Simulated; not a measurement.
The calculation used an electronic-structure code, DFT PBE, scalar-relativistic, plane waves, PAW. All cells share a 420 eV cutoff and Γ-centred k meshes spaced at most about 0.3 Å⁻¹ (about 0.25 or finer for metals, 2π included). No spin polarisation in the final relaxations.

Temperature and zero-point effects are left out. All come from trial cells, and lower structures may exist.

Question: These unrelaxed guesses for Ta2Ni are each relaxed within their symmetry. Order them by the energy at which they end, lowest first.
A.

```cif
data_structure
_symmetry_space_group_name_H-M 'P4/mmm'
_symmetry_Int_Tables_number 123
_cell_length_a 2.7230
_cell_length_b 2.7230
_cell_length_c 5.2024
_cell_angle_alpha 90.000
_cell_angle_beta 90.000
_cell_angle_gamma 90.000
_cell_volume 38.57
loop_
_atom_site_label
_atom_site_type_symbol
_atom_site_symmetry_multiplicity
_atom_site_Wyckoff_symbol
_atom_site_fract_x
_atom_site_fract_y
_atom_site_fract_z
_atom_site_occupancy
Ta1 Ta 2 h 0.50000 0.50000 0.27000 1
Ni1 Ni 1 a 0.00000 0.00000 0.00000 1
```

B.

```cif
data_structure
_symmetry_space_group_name_H-M 'P4/mmm'
_symmetry_Int_Tables_number 123
_cell_length_a 4.0870
_cell_length_b 4.0870
_cell_length_c 2.5130
_cell_angle_alpha 90.000
_cell_angle_beta 90.000
_cell_angle_gamma 90.000
_cell_volume 41.98
loop_
_atom_site_label
_atom_site_type_symbol
_atom_site_symmetry_multiplicity
_atom_site_Wyckoff_symbol
_atom_site_fract_x
_atom_site_fract_y
_atom_site_fract_z
_atom_site_occupancy
Ta1 Ta 2 e 0.50000 0.00000 0.50000 1
Ni1 Ni 1 a 0.00000 0.00000 0.00000 1
```

C.

```cif
data_structure
_symmetry_space_group_name_H-M 'Fm-3m'
_symmetry_Int_Tables_number 225
_cell_length_a 5.5533
_cell_length_b 5.5533
_cell_length_c 5.5533
_cell_angle_alpha 90.000
_cell_angle_beta 90.000
_cell_angle_gamma 90.000
_cell_volume 171.26
loop_
_atom_site_label
_atom_site_type_symbol
_atom_site_symmetry_multiplicity
_atom_site_Wyckoff_symbol
_atom_site_fract_x
_atom_site_fract_y
_atom_site_fract_z
_atom_site_occupancy
Ta1 Ta 8 c 0.25000 0.25000 0.75000 1
Ni1 Ni 4 a 0.00000 0.00000 0.00000 1
```

Answer: C (ends in Fm-3m, fluorite type, 0 meV/atom), A (ends in P4/mmm, 26 meV/atom), B (ends in P4/mmm, 82 meV/atom). Even the lowest end lies +0.32 eV/atom against the elements.

These runs have no spin–orbit coupling, which can matter for Ta. Trial moments died out on the coarse mesh in Fm-3m and P4/mmm; another magnetic start might hold. Cells relaxed within their symmetry can be saddle points. The part of the Crystallography Open Database at hand lists Ta2Ni in space group No. 140, which no cell shown has. Some candidate types were left out of the draw beforehand, so a known form may be missing.

Wall-clock times with 3 atoms in the input, where recorded: PBE single point (3 runs), 7.7 to 9.9 s each; PBE cell relaxation (3 runs), 38 s to 2.2 min each. They ran on one thread of Intel Xeon at 2.7 GHz. Launch command: `dft run input.yaml --threads 1 --pin off --max-ram 2560MiB --backend cpu --events-out ev --progress --plain --runs-dir out`. This isn't a like-for-like benchmark. The hosts were shared, and the program was a development build.
